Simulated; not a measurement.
Computed with DFT PBE, scalar-relativistic, plane waves, PAW. All cells share a 420 eV cutoff and Γ-centred k meshes spaced at most about 0.3 Å⁻¹ (about 0.25 or finer for metals, 2π included). No spin polarisation.

These are static total energies at zero pressure.

Compare these two cells of Ga₂P₃, each relaxed at this level.

A.

Space group P-3m1 (No. 164). a = 3.561 Å, b = 3.561 Å, c = 8.374 Å, α = 90.00°, β = 90.00°, γ = 120.00°
```tsv
atom	site	symmetry	x	y	z
Ga	2d	3m.	0.3333	0.6667	0.1679
P	1a	-3m.	0.0000	0.0000	0.0000
P	2d	3m.	0.3333	0.6667	0.5747
```

B.

Space group R-3m:H (No. 166). a = 3.616 Å, b = 3.616 Å, c = 23.051 Å, α = 90.00°, β = 90.00°, γ = 120.00°
| atom | site | symmetry | x | y | z |
| --- | --- | --- | --- | --- | --- |
| Ga | 6c | 3m | 0.6667 | 0.3333 | 0.7272 |
| P | 3a | -3m | 0.0000 | 0.0000 | 0.0000 |
| P | 6c | 3m | 0.3333 | 0.6667 | 0.8588 |

**Question.** Which is lower in energy, and by how much?

**Answer.** B is lower, by 117 meV/atom. A has space group P-3m1 (No. 164), 18.4 Å³/atom and no gap on its mesh; B has the tetradymite type, space group R-3m (No. 166), 17.4 Å³/atom and no gap. A and B both hold P–P nets. The denser one is the lower, and pressure would at first widen the difference. In A, around Ga lie 3 P at 2.49 Å and 3 P at 2.98 Å; P on a site of symmetry -3m is surrounded by 6 Ga at 2.49 Å; P on a site of symmetry 3m is surrounded by 3 P at 2.41 Å. In B, Ga has 3 P at 2.51 Å and 3 P at 2.80 Å; P on a site of symmetry -3m has 6 Ga at 2.51 Å; P on a site of symmetry 3m has 3 P at 2.40 Å and 3 Ga at 2.80 Å. Both come from invented guesses.

In P-3m1, R-3m an odd number of electrons in the primitive cell allows no gap without spin; a larger cell or a magnetic state could open one. Cells relaxed within their symmetry can be saddle points.
